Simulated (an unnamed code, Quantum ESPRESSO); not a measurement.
# Gate doping of H-SiC-H chair, 1 layer, part 3 of 7

How rigid are the bands of H-SiC-H chair, 1 layer under field-effect doping?

Quantum ESPRESSO 7.5; plane-wave DFT, PBE, GBRV ultrasoft pseudopotentials; geometry by the unnamed code with PAW datasets.

So far. Step 3 (SCF with pw.x: neutral sheet, no gate): The run needed 21 iterations to bring the estimated error under 1e-07 Ry.

**6. Band structure: neutral sheet, no gate**

A bands run reads the converged density and follows the path given under K_POINTS.

Contents of g0.bands.in:

```
&control
  prefix = 'g0.bands'
  outdir = './out'
  pseudo_dir = './pseudo'
  calculation = 'bands'
  tefield = .true.
  dipfield = .true.
/
&system
  ibrav = 0
  nat = 4
  ntyp = 3
  ecutwfc = 40
  ecutrho = 200
  occupations = 'smearing'
  smearing = 'fd'
  degauss = 0.004
  edir = 3
  emaxpos = 0.218953
  eopreg = 0.01
  eamp = 0.0
  nbnd = 11
/
&electrons
  conv_thr = 1e-07
  mixing_beta = 0.4
  electron_maxstep = 120
  mixing_mode = 'local-TF'
/
ATOMIC_SPECIES
  H   1.0080  h_pbe_v1.4.uspp.F.UPF
  C   12.0110  c_pbe_v1.2.uspp.F.UPF
  Si  28.0850  si_pbe_v1.uspp.F.UPF
CELL_PARAMETERS angstrom
  3.12292900014648 0.00000000000000 0.00000000000000
  -1.56146450007324 2.70453584834199 -0.00000000000000
  0.00000000000000 -0.00000000000000 25.11333333330000
ATOMIC_POSITIONS crystal
  H   0.666666666667 0.333333333333 0.437109687646
  C   0.666666666667 0.333333333333 0.481190903832
  Si  0.333333333333 0.666666666667 0.504088042999
  H   0.333333333333 0.666666666667 0.563674545823
K_POINTS crystal_b
4
  0.0000000000 0.0000000000 0.0000000000 14
  0.5000000000 0.0000000000 0.0000000000 14
  0.3333333333 0.3333333333 0.0000000000 14
  0.0000000000 0.0000000000 0.0000000000 1
```

Run with:

```sh
cp -r out/g0.save out/g0.bands.save
cp out/g0.xml out/g0.bands.xml
OMP_NUM_THREADS=1 mpirun -n 2 pw.x -nk 2 -in g0.bands.in > g0.bands.out
```

What it wrote:

```text
[banner, memory and clock lines left out]
Program PWSCF v.7.5 starts

          URL

     Presently no symmetry can be used with electric field

     Atomic positions and unit cell read from directory:
     ./out/g0.bands.save/

     G-vector sticks info

     bravais-lattice index     =            0
     lattice parameter (alat)  =       5.9015  a.u.
     unit-cell volume          =    1431.3829 (a.u.)^3
     number of atoms/cell      =            4
     number of atomic types    =            3
     number of electrons       =        10.00
     number of Kohn-Sham states=           11
     kinetic-energy cutoff     =      40.0000  Ry
     charge density cutoff     =     200.0000  Ry
     Exchange-correlation= SLA  PW   PBE  PBE
                           (   1   4   3   4   0   0   0)

     celldm(1)=   5.901481  celldm(2)=   0.000000  celldm(3)=   0.000000
     celldm(4)=   0.000000  celldm(5)=   0.000000  celldm(6)=   0.000000

     crystal axes: (cart. coord. in units of alat)
               a(1) = (   1.000000   0.000000   0.000000 )
               a(2) = (  -0.500000   0.866025  -0.000000 )
               a(3) = (   0.000000  -0.000000   8.041596 )

     reciprocal axes: (cart. coord. in units 2 pi/alat)
               b(1) = (  1.000000  0.577350  0.000000 )
               b(2) = ( -0.000000  1.154701  0.000000 )
               b(3) = ( -0.000000  0.000000  0.124353 )

     PseudoPot. # 1 for H  read from file:
     ./pseudo/h_pbe_v1.4.uspp.F.UPF
     Pseudo is Ultrasoft, Zval =  1.0
     Generated by new atomic code, or converted to UPF format
     Using radial grid of  615 points,  2 beta functions with:
                l(1) =   0
                l(2) =   0
     Q(r) pseudized with  8 coefficients,  rinner =    0.700

     PseudoPot. # 2 for C  read from file:
     ./pseudo/c_pbe_v1.2.uspp.F.UPF
     Pseudo is Ultrasoft + core correction, Zval =  4.0
     Generated by new atomic code, or converted to UPF format
     Using radial grid of  721 points,  4 beta functions with:
                l(1) =   0
                l(2) =   0
                l(3) =   1
                l(4) =   1
     Q(r) pseudized with  8 coefficients,  rinner =    1.100   1.100   1.100

     PseudoPot. # 3 for Si read from file:
     ./pseudo/si_pbe_v1.uspp.F.UPF
     Pseudo is Ultrasoft + core correction, Zval =  4.0
     Generated by new atomic code, or converted to UPF format
     Using radial grid of  899 points,  6 beta functions with:
                l(1) =   0
                l(2) =   0
                l(3) =   1
                l(4) =   1
                l(5) =   2
                l(6) =   2
     Q(r) pseudized with  8 coefficients,  rinner =    0.900   0.900   0.900
                                                       0.900   0.900

     atomic species   valence    mass     pseudopotential
     H                 1.00     1.00800     H ( 1.00)
     C                 4.00    12.01100     C ( 1.00)
     Si                4.00    28.08500     Si( 1.00)

     No symmetry found

   Cartesian axes

     site n.     atom                  positions (alat units)
         1        H      tau(   1) = (   0.5000000   0.2886751   3.5150595  )
         2        C      tau(   2) = (   0.5000000   0.2886751   3.8695428  )
         3        Si     tau(   3) = (  -0.0000000   0.5773503   4.0536724  )
         4        H      tau(   4) = (  -0.0000000   0.5773503   4.5328430  )

     number of k points=    43  Fermi-Dirac smearing, width (Ry)=  0.0040
                       cart. coord. in units 2pi/alat
        k(    1) = (   0.0000000   0.0000000   0.0000000), wk =   0.0465116
        k(    2) = (   0.0357143   0.0206197   0.0000000), wk =   0.0465116
        k(    3) = (   0.0714286   0.0412393   0.0000000), wk =   0.0465116
        k(    4) = (   0.1071429   0.0618590   0.0000000), wk =   0.0465116
        k(    5) = (   0.1428571   0.0824786   0.0000000), wk =   0.0465116
        k(    6) = (   0.1785714   0.1030983   0.0000000), wk =   0.0465116
        k(    7) = (   0.2142857   0.1237179   0.0000000), wk =   0.0465116
        k(    8) = (   0.2500000   0.1443376   0.0000000), wk =   0.0465116
        k(    9) = (   0.2857143   0.1649572   0.0000000), wk =   0.0465116
        k(   10) = (   0.3214286   0.1855769   0.0000000), wk =   0.0465116
        k(   11) = (   0.3571429   0.2061965   0.0000000), wk =   0.0465116
        k(   12) = (   0.3928571   0.2268162   0.0000000), wk =   0.0465116
        k(   13) = (   0.4285714   0.2474358   0.0000000), wk =   0.0465116
        k(   14) = (   0.4642857   0.2680555   0.0000000), wk =   0.0465116
        k(   15) = (   0.5000000   0.2886751   0.0000000), wk =   0.0465116
        k(   16) = (   0.4880952   0.3092948   0.0000000), wk =   0.0465116
        k(   17) = (   0.4761905   0.3299144   0.0000000), wk =   0.0465116
        k(   18) = (   0.4642857   0.3505341   0.0000000), wk =   0.0465116
        k(   19) = (   0.4523810   0.3711537   0.0000000), wk =   0.0465116
        k(   20) = (   0.4404762   0.3917734   0.0000000), wk =   0.0465116
        k(   21) = (   0.4285714   0.4123930   0.0000000), wk =   0.0465116
        k(   22) = (   0.4166667   0.4330127   0.0000000), wk =   0.0465116
        k(   23) = (   0.4047619   0.4536324   0.0000000), wk =   0.0465116
        k(   24) = (   0.3928571   0.4742520   0.0000000), wk =   0.0465116
        k(   25) = (   0.3809524   0.4948717   0.0000000), wk =   0.0465116
        k(   26) = (   0.3690476   0.5154913   0.0000000), wk =   0.0465116
        k(   27) = (   0.3571429   0.5361110   0.0000000), wk =   0.0465116
        k(   28) = (   0.3452381   0.5567306   0.0000000), wk =   0.0465116
        k(   29) = (   0.3333333   0.5773503   0.0000000), wk =   0.0465116
        k(   30) = (   0.3095238   0.5361110   0.0000000), wk =   0.0465116
        k(   31) = (   0.2857143   0.4948717   0.0000000), wk =   0.0465116
        k(   32) = (   0.2619048   0.4536324   0.0000000), wk =   0.0465116
        k(   33) = (   0.2380952   0.4123930   0.0000000), wk =   0.0465116
        k(   34) = (   0.2142857   0.3711537   0.0000000), wk =   0.0465116
        k(   35) = (   0.1904762   0.3299144   0.0000000), wk =   0.0465116
        k(   36) = (   0.1666667   0.2886751   0.0000000), wk =   0.0465116
        k(   37) = (   0.1428571   0.2474358   0.0000000), wk =   0.0465116
        k(   38) = (   0.1190476   0.2061965   0.0000000), wk =   0.0465116
        k(   39) = (   0.0952381   0.1649572   0.0000000), wk =   0.0465116
        k(   40) = (   0.0714286   0.1237179   0.0000000), wk =   0.0465116
        k(   41) = (   0.0476190   0.0824786   0.0000000), wk =   0.0465116
[...]
Dense  grid:    68187 G-vectors     FFT dimensions: (  27,  27, 216)

     Smooth grid:    48893 G-vectors     FFT dimensions: (  24,  24, 192)

     The potential is recalculated from file :
     ./out/g0.bands.save/charge-density

     negative rho (up, down):  7.596E-04 0.000E+00

     Adding external electric field

     Computed dipole along edir(3) :
        Dipole               -0.1540 Ry au,         -0.3915 Debye
        Dipole field         -0.0014 Ry au,

        Potential amp.        0.1271 Ry
        Total length         46.9827 bohr

     Starting wfcs are   10 randomized atomic wfcs +    1 random wfcs

     Band Structure Calculation
     Davidson diagonalization with overlap

     ethr =  1.00E-09,  avg # of iterations = 46.4

     End of band structure calculation

          k = 0.0000 0.0000 0.0000 (  6041 PWs)   bands (ev):

   -17.5764 -11.2119  -6.5553  -4.2171  -4.2171  -0.4412   1.1650   1.4771
     1.5906   1.8216   2.5332

          k = 0.0357 0.0206 0.0000 (  6029 PWs)   bands (ev):

   -17.5569 -11.1975  -6.5491  -4.3277  -4.2448  -0.4174   1.1908   1.5247
     1.6440   1.8475   2.5530

          k = 0.0714 0.0412 0.0000 (  6043 PWs)   bands (ev):

   -17.4987 -11.1549  -6.5315  -4.6348  -4.3249  -0.3471   1.2666   1.6048
     1.8237   1.9259   2.6111

          k = 0.1071 0.0619 0.0000 (  6057 PWs)   bands (ev):

   -17.4022 -11.0859  -6.5066  -5.0820  -4.4485  -0.2329   1.3904   1.6955
     2.0145   2.0600   2.7067

          k = 0.1429 0.0825 0.0000 (  6045 PWs)   bands (ev):

   -17.2684 -10.9936  -6.4865  -5.6051  -4.6033  -0.0779   1.5593   1.7696
     2.0769   2.2369   2.8523

          k = 0.1786 0.1031 0.0000 (  6060 PWs)   bands (ev):

   -17.0988 -10.8834  -6.5381  -6.0975  -4.7769   0.1120   1.6705   1.7853
     2.1328   2.4679   3.0450

          k = 0.2143 0.1237 0.0000 (  6092 PWs)   bands (ev):

   -16.8957 -10.7643  -6.9211  -6.2700  -4.9574   0.3226   1.4525   2.0168
     2.2964   2.7512   3.2715

          k = 0.2500 0.1443 0.0000 (  6102 PWs)   bands (ev):

   -16.6623 -10.6515  -7.4591  -6.2729  -5.1350   0.5063   1.2542   2.2378
     2.5372   3.0857   3.5301

          k = 0.2857 0.1650 0.0000 (  6100 PWs)   bands (ev):

   -16.4033 -10.5711  -7.9620  -6.2648  -5.3016   0.5347   1.2458   2.3973
     2.8643   3.4690   3.7937

          k = 0.3214 0.1856 0.0000 (  6094 PWs)   bands (ev):

   -16.1258 -10.5638  -8.3614  -6.2700  -5.4511   0.3958   1.4349   2.5147
     3.2412   3.7664   3.9314

          k = 0.3571 0.2062 0.0000 (  6104 PWs)   bands (ev):

   -15.8408 -10.6700  -8.6062  -6.2942  -5.5789   0.2254   1.6512   2.6423
     3.4429   3.8641   4.4023

          k = 0.3929 0.2268 0.0000 (  6108 PWs)   bands (ev):

   -15.5653 -10.8803  -8.6965  -6.3348  -5.6814   0.0782   1.8006   2.7941
     3.4109   4.3283   4.9279

          k = 0.4286 0.2474 0.0000 (  6120 PWs)   bands (ev):

   -15.3251 -11.1230  -8.6917  -6.3821  -5.7563  -0.0309   1.8771   2.8471
     3.5774   4.8831   5.4065

          k = 0.4643 0.2681 0.0000 (  6132 PWs)   bands (ev):

   -15.1558 -11.3125  -8.6594  -6.4209  -5.8018  -0.0972   1.9131   2.8070
     3.9224   5.2212   5.5267

          k = 0.5000 0.2887 0.0000 (  6128 PWs)   bands (ev):

   -15.0938 -11.3841  -8.6436  -6.4360  -5.8171  -0.1194   1.9246   2.7830
     4.1506   5.0049   5.8485

          k = 0.4881 0.3093 0.0000 (  6138 PWs)   bands (ev):

   -15.0897 -11.3791  -8.6405  -6.4402  -5.8518  -0.0857   1.9493   2.7887
     4.1449   5.0041   5.7759

          k = 0.4762 0.3299 0.0000 (  6146 PWs)   bands (ev):

   -15.0776 -11.3643  -8.6312  -6.4562  -5.9482   0.0092   2.0251   2.8058
     4.1241   4.9992   5.6302

          k = 0.4643 0.3505 0.0000 (  6136 PWs)   bands (ev):

   -15.0577 -11.3400  -8.6160  -6.4985  -6.0803   0.1485   2.1557   2.8343
     4.0774   4.9838   5.4963

          k = 0.4524 0.3712 0.0000 (  6138 PWs)   bands (ev):

   -15.0306 -11.3068  -8.5957  -6.6016  -6.1982   0.3106   2.3446   2.8745
     3.9904   4.9583   5.4194

          k = 0.4405 0.3918 0.0000 (  6144 PWs)   bands (ev):

   -14.9967 -11.2655  -8.5712  -6.7882  -6.2635   0.4751   2.5883   2.9300
     3.8577   4.9434   5.4032

          k = 0.4286 0.4124 0.0000 (  6154 PWs)   bands (ev):

   -14.9570 -11.2175  -8.5439  -7.0279  -6.2919   0.6278   2.8438   3.0326
     3.6972   4.9593   5.4266

          k = 0.4167 0.4330 0.0000 (  6150 PWs)   bands (ev):

   -14.9127 -11.1643  -8.5163  -7.2852  -6.3050   0.7612   2.9775   3.2518
     3.5840   5.0088   5.4711

          k = 0.4048 0.4536 0.0000 (  6164 PWs)   bands (ev):

   -14.8653 -11.1085  -8.4925  -7.5369  -6.3125   0.8724   3.0482   3.2447
     3.8059   5.0862   5.5253

          k = 0.3929 0.4743 0.0000 (  6166 PWs)   bands (ev):

   -14.8167 -11.0529  -8.4798  -7.7629  -6.3180   0.9601   3.1017   3.1205
     4.1995   5.1853   5.5819

          k = 0.3810 0.4949 0.0000 (  6174 PWs)   bands (ev):

   -14.7693 -11.0013  -8.4910  -7.9405  -6.3233   1.0234   3.0122   3.1490
     4.5977   5.3004   5.6390

          k = 0.3690 0.5155 0.0000 (  6160 PWs)   bands (ev):

   -14.7258 -10.9580  -8.5379  -8.0492  -6.3287   1.0627   2.9522   3.1730
     4.9389   5.4246   5.7067

          k = 0.3571 0.5361 0.0000 (  6168 PWs)   bands (ev):

   -14.6899 -10.9267  -8.6070  -8.0949  -6.3339   1.0811   2.9415   3.1700
     5.1634   5.5478   5.7959

          k = 0.3452 0.5567 0.0000 (  6148 PWs)   bands (ev):

   -14.6653 -10.9094  -8.6643  -8.1067  -6.3380   1.0856   2.9767   3.1337
     5.2633   5.6639   5.8578

          k = 0.3333 0.5774 0.0000 (  6150 PWs)   bands (ev):

   -14.6562 -10.9047  -8.6859  -8.1076  -6.3397   1.0851   3.0336   3.0783
     5.2880   5.7376   5.8482

          k = 0.3095 0.5361 0.0000 (  6148 PWs)   bands (ev):

   -14.6997 -10.9081  -8.5991  -8.1165  -6.3300   1.1018   2.8091   3.2895
     5.1642   5.4776   5.9662

          k = 0.2857 0.4949 0.0000 (  6142 PWs)   bands (ev):

   -14.8406 -10.8764  -8.3771  -8.1424  -6.2965   1.1743   2.4907   3.5492
     4.7313   5.2392   5.9495

          k = 0.2619 0.4536 0.0000 (  6124 PWs)   bands (ev):

   -15.0742 -10.7790  -8.2655  -7.9760  -6.2414   1.3103   2.1607   3.6177
     4.4023   5.0060   5.3711

          k = 0.2381 0.4124 0.0000 (  6136 PWs)   bands (ev):

   -15.3744 -10.6398  -8.2897  -7.5873  -6.1751   1.4869   1.8539   3.2873
     4.3343   4.6991   4.9910

          k = 0.2143 0.3712 0.0000 (  6138 PWs)   bands (ev):

   -15.7088 -10.5205  -8.2335  -7.1598  -6.1051   1.5114   1.7273   2.8848
     3.8879   4.4967   4.6338

          k = 0.1905 0.3299 0.0000 (  6130 PWs)   bands (ev):

   -16.0499 -10.4812  -8.0275  -6.7514  -6.0163   1.2249   1.8836   2.5674
     3.3558   4.0143   4.1563

          k = 0.1667 0.2887 0.0000 (  6108 PWs)   bands (ev):

   -16.3778 -10.5345  -7.6612  -6.4602  -5.8349   0.9088   2.0073   2.3544
     2.8748   3.5074   3.7252

          k = 0.1429 0.2474 0.0000 (  6102 PWs)   bands (ev):

   -16.6790 -10.6495  -7.1764  -6.3459  -5.5134   0.5917   2.0549   2.2193
     2.4835   3.0625   3.3614

          k = 0.1190 0.2062 0.0000 (  6074 PWs)   bands (ev):

   -16.9442 -10.7890  -6.6692  -6.2718  -5.1516   0.2970   1.9262   2.0800
     2.3285   2.6858   3.0758

          k = 0.0952 0.1650 0.0000 (  6056 PWs)   bands (ev):

   -17.1675 -10.9266  -6.4819  -5.8735  -4.8234   0.0416   1.6840   1.9088
     2.3068   2.3852   2.8748

          k = 0.0714 0.1237 0.0000 (  6056 PWs)   bands (ev):

   -17.3446 -11.0456  -6.4942  -5.2911  -4.5584  -0.1646   1.4636   1.7576
     2.1233   2.1798   2.7444

          k = 0.0476 0.0825 0.0000 (  6044 PWs)   bands (ev):

   -17.4729 -11.1363  -6.5242  -4.7537  -4.3680  -0.3162   1.2999   1.6338
     1.9008   1.9617   2.6352

          k = 0.0238 0.0412 0.0000 (  6037 PWs)   bands (ev):

   -17.5505 -11.1927  -6.5470  -4.3630  -4.2546  -0.4095   1.1994   1.5369
     1.6642   1.8562   2.5596

          k = 0.0000 0.0000 0.0000 (  6041 PWs)   bands (ev):

   -17.5764 -11.2119  -6.5553  -4.2171  -4.2171  -0.4412   1.1650   1.4771
     1.5906   1.8216   2.5332

     XML data file, pseudopotentials, collected wavefunctions

```

Numbers from this step:

* valence top, on the run's zero: -4.217 eV
* conduction bottom, on the run's zero: -0.4412 eV
* gap by band count: 3.776 eV

Band numbers count within the set of bands kept for display. The electronic bands at the labelled points (eV, zero at the highest filled level of the SCF mesh; v1 is the highest filled band, c1 the lowest empty one):

| point | v4 | v3 | v2 | v1 | c1 | c2 | c3 | c4 |
| --- | --- | --- | --- | --- | --- | --- | --- | --- |
| Γ | -6.99 | -2.33 | 0.01 | 0.01 | 3.79 | 5.39 | 5.70 | 5.82 |
| halfway | -6.43 | -3.23 | -2.05 | -0.91 | 4.73 | 5.48 | 6.46 | 6.76 |
| M | -7.16 | -4.42 | -2.21 | -1.59 | 4.11 | 6.15 | 7.01 | 8.38 |
| halfway | -6.94 | -4.29 | -3.06 | -2.08 | 4.99 | 7.20 | 7.48 | 7.81 |
| K | -6.68 | -4.46 | -3.88 | -2.11 | 5.31 | 7.26 | 7.30 | 9.51 |
| halfway | -6.31 | -3.43 | -2.23 | -1.61 | 5.14 | 6.23 | 6.58 | 7.10 |
| Γ | -6.99 | -2.33 | 0.01 | 0.01 | 3.79 | 5.39 | 5.70 | 5.82 |

The electronic bands as a text plot (rows in eV, shown from -7.2 to 6.8 only):

```
    6.5 |+   ++++++++++        ++           +++     ++++++++++  +
    5.9 |++++++++++  ++++++++++                +++++    +++++++++
    5.3 |++++      ++               +++++++++++    +++       ++++
    4.7 |        +++++++        ++++                  +++
    4.2 |  ++++++       ++++++++                         +++++
    3.6 |++                                                   +++
    3.0 |
    2.4 |
    1.8 |
    1.3 |
    0.7 |
    0.1 |****                                                ****
   -0.5 |  ********                                      *****
   -1.1 |    *     *****                              ***  **
   -1.6 |     ***       ********                 *****   **
   -2.2 |****************************************   *************
   -2.8 |        **              ***             ***  **
   -3.4 |          *                **         **   **
   -4.0 |           ***              ***************
   -4.5 |              ************** ******
   -5.1 |
   -5.7 |
   -6.3 |        *******                      ***********
   -6.9 |********       **********************           ********
         Γ                   M           K                      Γ
```

Along this path the valence top lies at Γ and the conduction bottom at Γ.

[end of part 3 of 7]

[Logs are printed without paths, hosts, clocks, repeated set-up lines and the standing remarks that a program may print on its own settings, such as how far it seeks lower states.]

[Hosts, paths, dates, database ids (printed as entryN), source tags and the programs' standing remarks are cut or masked in the printed files.]

[Maps of the electrostatic potential energy from the unnamed code leave out the sawtooth potential of an applied field or a dipole correction, so their vacuum need not be flat; planar profiles and work functions include it.]
